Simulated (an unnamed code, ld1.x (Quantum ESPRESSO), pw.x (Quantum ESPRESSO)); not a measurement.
# From atom to crystal: TM potential for Sr

Sr (Z = 38), norm-conserving Troullier–Martins (Kleinman–Bylander form), made with ld1.x (Quantum ESPRESSO) 7.5 (PBEsol, scalar-relativistic). Core [Kr], reference 4d0 5s1.5 5p0.5. Waves: 5p (bound): rc 4.00 bohr; 4d (bound, empty): rc 3.75 bohr; 5s (bound): rc 2.80 bohr. Local part: the s channel. Core correction: none.

Crystal test: bcc Sr in pw.x 7.5, no spin, 10³ k-points, Fermi–Dirac smearing 0.01 Ry, cutoffs 35/140 Ry. The reference is all-electron LAPW (unnamed code) with the same functional, mesh and smearing; V0 and B0 come from Birch–Murnaghan fits to the pressures at five volumes. Errors are pseudo minus all-electron; Δ is the rms difference of the E(V) curves that follow from these fits, minima aligned, over ±6 % about the mean V0. Mesh and smearing are coarse, so the numbers serve the comparison and aren't converged zero-temperature values; the lattice is a test structure that the element need not adopt.

```tsv
V (Å³/atom)	P all-electron (GPa)	P pseudo (GPa)
49.066	0.67	-0.23
50.357	0.32	-0.49
51.648	-0.00	-0.72
52.939	-0.29	-0.93
54.230	-0.54	-1.12
```

All-electron: a0 = 4.692 Å (V0 = 51.65 Å³/atom), B0 = 12.0 GPa.

Pseudopotential: mean pressure error (GPa): -0.73. The pressure does not cross zero within the volumes sampled, so no fit is given. The largest radius (4.00 bohr) exceeds half the bond length (3.84 bohr), so the spheres overlap, which is one possible source of error among others. This is a poor potential for the solid. The logarithmic derivative shows an extra or strongly shifted pseudo pole above the reference energy (s near 1.68 Ry).

Task: At the middle volume, how do free energy and pressure move when the wave cutoff is lowered (ecutrho kept at four times it)?

Result:

```tsv
cutoff (Ry)	shift of F (meV/atom)	shift of P (GPa)
16	+6.1	-0.06
21	+1.9	-0.00
28	+0.6	-0.01
```

The run at the middle volume (47 k-points, 6 iterations) took about 7.7 s on one core of a shared host (Neoverse-N1, 64 threads, 498 GiB, load 27).
